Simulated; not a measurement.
# TaC: computed DOS

```cif
data_structure
_symmetry_space_group_name_H-M 'F-43m'
_symmetry_Int_Tables_number 216
_cell_length_a 4.8294
_cell_length_b 4.8294
_cell_length_c 4.8294
_cell_angle_alpha 90.000
_cell_angle_beta 90.000
_cell_angle_gamma 90.000
_cell_volume 112.64
loop_
_atom_site_label
_atom_site_type_symbol
_atom_site_symmetry_multiplicity
_atom_site_Wyckoff_symbol
_atom_site_fract_x
_atom_site_fract_y
_atom_site_fract_z
_atom_site_occupancy
Ta1 Ta 4 a 0.00000 0.00000 0.00000 1
C1 C 4 d 0.25000 0.25000 0.75000 1
```

The runs use the primitive cell with vectors (0.000, 2.415, 2.415), (2.415, 0.000, 2.415), (2.415, 2.415, 0.000) Å, to which the k mesh refers.

Symmetry: F-43m, No. 216, cubic system. Conventional cell: a = 4.829 Å, b = 4.829 Å, c = 4.829 Å, α = 90.00°, β = 90.00°, γ = 90.00°. Ta (site symmetry -43m) is surrounded by 4 C at 2.09 Å. Around C (site symmetry -43m) lie 4 Ta at 2.09 Å.

The cell was built from the zincblende type and relaxed in the same program, and has space group F-43m; it needn't be a known or the stable phase.

Spin polarisation is left out, and whether a magnetic state lies lower isn't shown here.

Spin–orbit coupling is left out, though it moves levels of the heavy atoms by tenths of an eV or more.

Theory: DFT, PBE, all-electron LAPW, scalar-relativistic.

Numerical set-up: a Γ-centred 12×12×12 k mesh, Fermi–Dirac smearing of 0.03 eV, basis error target 1 meV/atom, no spin polarisation.

States per eV and cell, averaged over 0.4 eV, from -12.6 to 3.2 eV, with energies (bin centres) from the Fermi level; empty bins are left out. The partial columns, the largest 5 alone, are projections on Löwdin-orthogonalised atomic shells (those that the program's projection atoms carry: the occupied ones and, for some elements, an empty d or f shell; other empty shells have no column), summed over atoms of an element. Weights on diffuse s and p shells depend on that basis and aren't pure angular character.

```tsv
E (eV)	total	Ta 5d	C 2p	C 2s	Ta 6s	Ta 5p
-12.5	0.08	0.00	0.00	0.04	0.04	0.00
-12.1	0.20	0.01	0.00	0.10	0.09	0.00
-11.7	0.34	0.03	0.01	0.17	0.12	0.01
-11.3	0.57	0.08	0.01	0.31	0.15	0.01
-10.9	1.24	0.27	0.02	0.73	0.18	0.02
-10.5	1.90	0.52	0.01	1.19	0.12	0.05
-10.1	0.68	0.20	0.00	0.44	0.01	0.02
-6.1	0.30	0.14	0.13	0.00	0.02	0.00
-5.7	0.79	0.35	0.36	0.01	0.06	0.00
-5.3	1.68	0.69	0.79	0.03	0.14	0.02
-4.9	1.95	0.68	1.04	0.04	0.13	0.03
-4.5	0.38	0.15	0.20	0.01	0.02	0.01
-4.1	2.68	1.25	1.32	0.01	0.07	0.02
-3.7	2.57	1.15	1.32	0.00	0.06	0.02
-3.3	1.60	0.66	0.88	0.00	0.03	0.02
-2.9	1.19	0.43	0.71	0.00	0.02	0.02
-2.5	0.95	0.28	0.63	0.00	0.01	0.02
-2.1	0.89	0.23	0.62	0.00	0.01	0.02
-1.7	0.02	0.01	0.01	0.00	0.00	0.00
-1.3	0.61	0.42	0.10	0.04	0.01	0.01
-0.9	0.70	0.50	0.11	0.03	0.02	0.00
-0.5	0.67	0.50	0.10	0.02	0.02	0.00
-0.1	0.73	0.58	0.10	0.01	0.02	0.00
0.3	0.95	0.82	0.09	0.01	0.02	0.00
0.7	0.79	0.71	0.05	0.00	0.01	0.00
1.1	0.58	0.53	0.04	0.00	0.00	0.00
1.5	1.77	1.57	0.14	0.01	0.02	0.00
1.9	2.18	1.90	0.18	0.01	0.04	0.00
2.3	1.35	1.13	0.12	0.02	0.04	0.00
2.7	2.14	1.55	0.35	0.05	0.07	0.00
3.1	1.16	0.70	0.29	0.03	0.04	0.00
```

Problem. Which of the resolved shells contributes most within 0.3 eV of the Fermi level?

Solution. Ta 5d, with 80 % of all states there; C 2p follows with 12 %.

Problem. Where is the centre of the filled Ta 5d states between -14 eV and the top of the filled states?

Solution. -4.10 eV from the Fermi level.

The run behind this (2 atoms in its input) took 48 s of wall time on one thread (processor not recorded). The program was a development build.
